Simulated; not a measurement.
Bi$_{2}$Pd$_{3}$S$_{2}$ in the program, relaxation

Launch command:

```bash
dft run input.yaml --threads 2 --pin off --max-ram 3584MiB --backend cpu --events-out ev --progress --plain --runs-dir out
```

The input file (plane waves):

```yaml
crystal:
  lattice:
    - [-4.158138, 4.158138, 4.158138]
    - [4.158138, -4.158138, 4.158138]
    - [4.158138, 4.158138, -4.158138]
  atoms:
    - { symbol: Bi, position: [0.5, 0.0, 0.4864] }
    - { symbol: Bi, position: [0.0136, 0.0136, 0.0136] }
    - { symbol: Bi, position: [0.0, 0.4864, 0.5] }
    - { symbol: Bi, position: [0.4864, 0.5, 0.0] }
    - { symbol: Pd, position: [0.25, 0.5367, 0.2867] }
    - { symbol: Pd, position: [0.75, 0.9633, 0.2133] }
    - { symbol: Pd, position: [0.2867, 0.25, 0.5367] }
    - { symbol: Pd, position: [0.2133, 0.75, 0.9633] }
    - { symbol: Pd, position: [0.5367, 0.2867, 0.25] }
    - { symbol: Pd, position: [0.9633, 0.2133, 0.75] }
    - { symbol: S, position: [0.9484, 0.5, 0.0] }
    - { symbol: S, position: [0.0, 0.9484, 0.5] }
    - { symbol: S, position: [0.5516, 0.5516, 0.5516] }
    - { symbol: S, position: [0.5, 0.0, 0.9484] }
  symmetry: { tolerance: 0.0003 }
kpoints:
  mp_grid: { grid: [6, 6, 6], shift: [0, 0, 0] }
magnetization:
  spin_polarized: false
scf:
  occupations: { method: gaussian, width: 0.1236 }
  lower_state_search: "off"
hamiltonian:
  pseudopotentials: { kind: paw }
  xc: r2scan
basis:
  ecutwfc: 500
  fft_grid_basis: typed
relax:
  max_steps: 80
  cell: { p_target: 0.0 }
output:
  forces: true
  stress: true
  eigenvalues: true
  bader: true
  populations: true
  elf: true
  write_potential: true
  volumetric_format: npy
  dos:
    e_range: [-12, 8]
    de: 0.05
    projected: { site_lists: { Bi: [Bi], Pd: [Pd], S: [S] } }
  write_density: true
checkpoint:
  read: saved_state
```

Origin of the cell: a known structure type with other elements, at an estimated volume, so it need not be a known compound.

The saved state is a converged single point of the same cell.

Steps («new basis» is an SCF on plane waves selected anew at the same cell):

```
step  ΔF (meV/atom)  max force component (eV/Å)  P (GPa)  volume (Å³)  SCF iterations   step was
   1            0.0                       0.397     4.01       287.58               7   accepted
   2            4.0                       0.137    -3.23       309.72               8   rejected
   3          -11.2                       0.051     0.23       294.98              12   accepted
   4          -11.5                       0.027    -0.02       295.61               7   accepted
   5          -11.6                       0.016     0.04       295.26               9   accepted
   6          -11.6                       0.008    -0.01       295.15               7   accepted
   7          -12.0                       0.008     0.00       295.15               7  new basis
```

Step 1, with forces in eV/Å:

```xyz
14
Lattice="-4.158 4.158 4.158 4.158 -4.158 4.158 4.158 4.158 -4.158" Properties=species:S:1:pos:R:3:forces:R:3 pbc="T T T" step=1
Bi   -0.057    4.102    0.057    0.099    0.099   -0.099
Bi    0.057    0.057    0.057   -0.099   -0.099   -0.099
Bi    4.102    0.057   -0.057    0.099   -0.099    0.099
Bi    0.057   -0.057    4.102   -0.099    0.099    0.099
Pd    2.384    0.000    2.079   -0.259    0.000    0.000
Pd    1.774    0.000    6.237    0.259    0.000    0.000
Pd    2.079    2.384    0.000    0.000   -0.259    0.000
Pd    6.237    1.774    0.000    0.000    0.259    0.000
Pd    0.000    2.079    2.384    0.000    0.000   -0.259
Pd    0.000    6.237    1.774    0.000    0.000    0.259
S    -1.865    1.865    6.023    0.397   -0.397   -0.397
S     6.023   -1.865    1.865   -0.397    0.397   -0.397
S     2.294    2.294    2.294    0.397    0.397    0.397
S     1.865    6.023   -1.865   -0.397   -0.397    0.397
```

Step 3, with forces in eV/Å:

```xyz
14
Lattice="-4.194 4.194 4.194 4.194 -4.194 4.194 4.194 4.194 -4.194" Properties=species:S:1:pos:R:3:forces:R:3 pbc="T T T" step=3
Bi   -0.023    4.171    0.023   -0.035   -0.035    0.035
Bi    0.023    0.023    0.023    0.035    0.035    0.035
Bi    4.171    0.023   -0.023   -0.035    0.035   -0.035
Bi    0.023   -0.023    4.171    0.035   -0.035   -0.035
Pd    2.361    0.000    2.097   -0.026    0.000    0.000
Pd    1.832    0.000    6.290    0.026    0.000    0.000
Pd    2.097    2.361    0.000    0.000   -0.026    0.000
Pd    6.290    1.832    0.000    0.000    0.026    0.000
Pd    0.000    2.097    2.361    0.000    0.000   -0.026
Pd    0.000    6.290    1.832    0.000    0.000    0.026
S    -1.874    1.874    6.068    0.051   -0.051   -0.051
S     6.068   -1.874    1.874   -0.051    0.051   -0.051
S     2.319    2.319    2.319    0.051    0.051    0.051
S     1.874    6.068   -1.874   -0.051   -0.051    0.051
```

Step 4, with forces in eV/Å:

```xyz
14
Lattice="-4.197 4.197 4.197 4.197 -4.197 4.197 4.197 4.197 -4.197" Properties=species:S:1:pos:R:3:forces:R:3 pbc="T T T" step=4
Bi   -0.033    4.164    0.033   -0.015   -0.015    0.015
Bi    0.033    0.033    0.033    0.015    0.015    0.015
Bi    4.164    0.033   -0.033   -0.015    0.015   -0.015
Bi    0.033   -0.033    4.164    0.015   -0.015   -0.015
Pd    2.364    0.000    2.098   -0.027    0.000    0.000
Pd    1.832    0.000    6.295    0.027    0.000    0.000
Pd    2.098    2.364    0.000    0.000   -0.027    0.000
Pd    6.295    1.832    0.000    0.000    0.027    0.000
Pd    0.000    2.098    2.364    0.000    0.000   -0.027
Pd    0.000    6.295    1.832    0.000    0.000    0.027
S    -1.873    1.873    6.069    0.019   -0.019   -0.019
S     6.069   -1.873    1.873   -0.019    0.019   -0.019
S     2.324    2.324    2.324    0.019    0.019    0.019
S     1.873    6.069   -1.873   -0.019   -0.019    0.019
```

Step 5, with forces in eV/Å:

```xyz
14
Lattice="-4.195 4.195 4.195 4.195 -4.195 4.195 4.195 4.195 -4.195" Properties=species:S:1:pos:R:3:forces:R:3 pbc="T T T" step=5
Bi   -0.040    4.155    0.040    0.005    0.005   -0.005
Bi    0.040    0.040    0.040   -0.005   -0.005   -0.005
Bi    4.155    0.040   -0.040    0.005   -0.005    0.005
Bi    0.040   -0.040    4.155   -0.005    0.005    0.005
Pd    2.354    0.000    2.097    0.016    0.000    0.000
Pd    1.841    0.000    6.292   -0.016    0.000    0.000
Pd    2.097    2.354    0.000    0.000    0.016    0.000
Pd    6.292    1.841    0.000    0.000   -0.016    0.000
Pd    0.000    2.097    2.354    0.000    0.000    0.016
Pd    0.000    6.292    1.841    0.000    0.000   -0.016
S    -1.870    1.870    6.065    0.011   -0.011   -0.011
S     6.065   -1.870    1.870   -0.011    0.011   -0.011
S     2.325    2.325    2.325    0.011    0.011    0.011
S     1.870    6.065   -1.870   -0.011   -0.011    0.011
```

Step 7, with forces in eV/Å:

```xyz
14
Lattice="-4.194 4.194 4.194 4.194 -4.194 4.194 4.194 4.194 -4.194" Properties=species:S:1:pos:R:3:forces:R:3 pbc="T T T" step=7
Bi   -0.038    4.156    0.038   -0.001   -0.001    0.001
Bi    0.038    0.038    0.038    0.001    0.001    0.001
Bi    4.156    0.038   -0.038   -0.001    0.001   -0.001
Bi    0.038   -0.038    4.156    0.001   -0.001   -0.001
Pd    2.358    0.000    2.097   -0.003    0.000    0.000
Pd    1.836    0.000    6.292    0.003    0.000    0.000
Pd    2.097    2.358    0.000    0.000   -0.003    0.000
Pd    6.292    1.836    0.000    0.000    0.003    0.000
Pd    0.000    2.097    2.358    0.000    0.000   -0.003
Pd    0.000    6.292    1.836    0.000    0.000    0.003
S    -1.868    1.868    6.062   -0.008    0.008    0.008
S     6.062   -1.868    1.868    0.008   -0.008    0.008
S     2.326    2.326    2.326   -0.008   -0.008   -0.008
S     1.868    6.062   -1.868    0.008    0.008   -0.008
```

```yaml
Free_energy_lowered_by: 12.0 meV/atom
Volume_change: 2.63 %
Final_pressure: 0.00 GPa
Relaxation_steps_listed: 7
Formation_energy_elements_under_the_same_functional_gases_as_molecules_uncorrected: -0.390 eV/atom
```

Caveats: no spin-orbit coupling, though heavy elements are present; the relaxation held the start's symmetry, so the end may be a saddle point.

Time: 10 min on 2 threads of Arm Neoverse V2 (shared host), peak memory 1.5 GiB, from a saved density.
